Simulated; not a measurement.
Theory: DFT PBE, scalar-relativistic, plane waves, PAW. Several structures of ZnCd2SeS2 from a search were relaxed, and the powder pattern of one of them was computed from 10° to 70° in 2θ (λ = 1.5406 Å).

Cu Kα1 powder pattern (kinematic, no thermal factors).
2θ (°) (relative intensity): 19.36 (17), 24.75 (41), 24.90 (91), 26.27 (78), 28.07 (50), 28.21 (100), 30.01 (6), 30.05 (10), 31.65 (13), 36.40 (16), 36.51 (32), 39.44 (3), 40.55 (1), 40.72 (4), 40.82 (5), 43.66 (72), 43.94 (36), 46.98 (5), 47.21 (2), 47.49 (39), 47.58 (74), 50.75 (7), 51.08 (10), 51.68 (45), 51.92 (22), 52.64 (9), 52.96 (17), 54.07 (3), 56.24 (2), 58.04 (4), 58.34 (8), 60.11 (2), 60.29 (3), 60.33 (1), 60.41 (2), 66.11 (1), 66.41 (12), 66.49 (1), 66.69 (27), 66.89 (2), 67.38 (2), 68.14 (1), 69.14 (3), 69.35 (5), 69.69 (4)

**Question.** Which structure gives it?
A. Space group P3m1 (No. 156), trigonal, a = 4.127 Å, c = 10.235 Å. Around Zn lie 4 S at 2.35–2.48 Å; Cd on its first site is surrounded by 3 S at 2.55 Å and 1 Se at 2.66 Å; Se has 4 Cd at 2.63–2.66 Å; S on its first site has 3 Zn at 2.48 Å and 1 Cd at 2.55 Å; 2 more sites not described.
B. Space group I-4m2 (No. 119), tetragonal, a = 4.120 Å, c = 17.717 Å. Zn has 4 S at 2.40 Å; Cd is surrounded by 2 S at 2.56 Å and 2 Se at 2.65 Å; around Se lie 4 Cd at 2.65 Å; S is surrounded by 2 Zn at 2.40 Å and 2 Cd at 2.56 Å.
C. Space group Cmc2_1 (No. 36), orthorhombic, a = 12.353 Å, b = 7.190 Å, c = 6.779 Å. Zn has 2 S at 2.36 Å and 2 Se at 2.49–2.50 Å; Cd is surrounded by 3 S at 2.57 Å and 1 Se at 2.67 Å; Se is surrounded by 2 Zn at 2.49–2.50 Å and 2 Cd at 2.67 Å; S is surrounded by 1 Zn at 2.36 Å and 3 Cd at 2.57 Å.
D. Space group Imm2 (No. 44), orthorhombic, a = 4.138 Å, b = 12.359 Å, c = 5.888 Å. Zn has 2 S at 2.36 Å and 2 Se at 2.50 Å; around Cd lie 3 S at 2.56–2.57 Å and 1 Se at 2.67 Å; around Se lie 2 Zn at 2.50 Å and 2 Cd at 2.67 Å; S has 1 Zn at 2.36 Å and 3 Cd at 2.56–2.57 Å.

**Answer.** C. Its strongest line, at 2θ = 28.21°, has d = λ/(2 sin θ) = 3.161 Å and is the (3 1 1) reflection of the conventional Cmc2_1 cell with a = 12.353 Å, b = 7.190 Å, c = 6.779 Å. The others have their strongest lines at 26.4° (I-4m2); 26.4° (Imm2); 26.4° (P3m1). In energy it is level with the lowest of those shown within the noise.

These are computed cells and needn't be stable.

Timing: 4 of the runs behind this (PBE cell relaxation; inputs of 6 to 12 atoms) took 89 s to 7.3 min of wall time each, on one thread of Intel Xeon Platinum 8488C (Sapphire Rapids). Launch command: `dft run input.yaml --threads 1 --pin off --max-ram 2560MiB --backend cpu --events-out ev --progress --plain --runs-dir out`. The hosts were shared, so the times are rough. The program was a development build.
